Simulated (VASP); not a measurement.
Runs of VASP 6.6.1 on NiO. The structure is hexagonal, space group P-6m2 (No. 187). The conventional cell has a = 2.783 Å, b = 2.783 Å, c = 2.716 Å, α = 90.00°, β = 90.00°, γ = 120.00°. Around Ni (site symmetry -6m2) lie 6 O at 2.10 Å. O (site symmetry -6m2) has 6 Ni at 2.10 Å as nearest neighbours. Measurements of this composition are mostly on another form, of space group No. 225.

| spin | U | fixed moment (μB) | gap on the mesh (eV) | pressure (GPa) | moment (μB) |
| --- | --- | --- | --- | --- | --- |
| collinear, zero start | Ni d U = 3 eV | - | none | -12.9 | 0.00 |
| collinear, ferromagnetic start | Ni d U = 2 eV | 4 | - | 47.2 | 4.00 |
| collinear, ferromagnetic start | Ni d U = 2 eV | - | (a) | 0.9 | 2.00 |
| off | Ni d U = 2 eV | - | none | -11.5 | - |
| collinear, ferromagnetic start | Ni d U = 3 eV | - | 0.81 | 0.7 | 2.00 |
| collinear, random start | Ni d U = 3 eV | - | 0.81 | 0.7 | 2.00 |
| collinear, ferromagnetic start | Ni d U = 3 eV | 3 | - | 23.1 | 3.00 |
| collinear, random start | Ni d U = 2 eV | - | none | (b) | 0.02 |

Alike in all rows: task single point; level r2SCAN+U; potentials or basis VASP PAW PBE potentials, release 64 (Ni, O); cell as given; k mesh 8 × 8 × 7; cutoff (eV) 520; smearing gaussian 0.05 eV.

**Question.** Fill in the values left out.

**Answer.** (a) 0.28; (b) -11.6.

Caveats: the PAW data sets were made with another functional, which shifts forces and pressure a little; a cell with one magnetic atom can't hold antiferromagnetic order, which such compounds often take (some runs); an odd mesh through Γ misses points on the zone boundary, where band edges often lie (some runs); the moment is held away from its start (some runs); the total moment is fixed, so each spin has its own Fermi level (some runs); the pressure on the cell as given is tens of GPa (some runs); U without spin polarisation on a metal has little footing (some runs).

A gap of «none» marks a metal or a gap under the smearing width.

Timing: 8 timed runs behind this (r2SCAN+U single point; inputs of 2 atoms) took 29 to 80 s of wall time each (median 55 s), on one MPI rank of Intel Xeon Platinum 8488C (Sapphire Rapids). Launch command: `mpirun -np 1 vasp_std > vasp.out`. The hosts were shared with other jobs, which can slow a run.
